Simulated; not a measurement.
Level of theory: DFT PBE, scalar-relativistic, plane waves, PAW. The final run on the 3-atom cell used 420 eV, a Γ-centred 12×12×4 mesh, 0.02 eV smearing and no spin polarisation.

The zero of energy is the elements' standard structures at the same level; no fitted shifts are applied.

Question: Give a relaxed trial structure of a hexagonal semiconductor made of Mo and S, with a gap near 1.5 eV, a formation energy near −0.89 eV/atom and about 23 Å³ per atom, in a cell of 3 atoms. Its symmetry should be P-6m2 (No. 187).

Answer: MoS₂, space group P-6m2 (No. 187). Mo has 6 S at 2.41 Å; around S lie 3 Mo at 2.41 Å.

```
Mo S
1.0
     3.18483    0.00000    0.00000
    -1.59241    2.75814    0.00000
     0.00000    0.00000    7.70950
Mo S
1 2
Cartesian
  0.0000 1.8388 0.0000
  0.0000 0.0000 1.5625
  0.0000 0.0000 6.1470
```

The volume per atom is 22.6 Å³, the density is 3.9 g/cm³ and the energy over the elements is −0.892 eV/atom. The gap on the 12×12×4 mesh of the 3-atom cell is 1.50 eV.

It was reached by relaxing an invented guess, and it needn't be the stable form of this composition. The answer needn't be unique; the calculation gave this one.

No dispersion correction is applied, so the spacing and binding between layers, chains or molecules are poorly described. Kohn–Sham gaps at this level usually fall short of measured ones. The reference form of S is held partly by dispersion forces, which this level lacks. Symmetry constrained the relaxation, so the result can be a saddle point.

Timing: 4 of the runs behind this (inputs of 3 atoms; 1 unconverged or failed) lasted 5.6 to 28 s of wall time each, on one thread of AMD EPYC 9R45 (Zen 5). Launch command: `dft run input.yaml --threads 1 --pin off --max-ram 2560MiB --backend cpu --events-out ev --progress --plain --runs-dir out`. The hosts were shared with other jobs. The program was a development build.
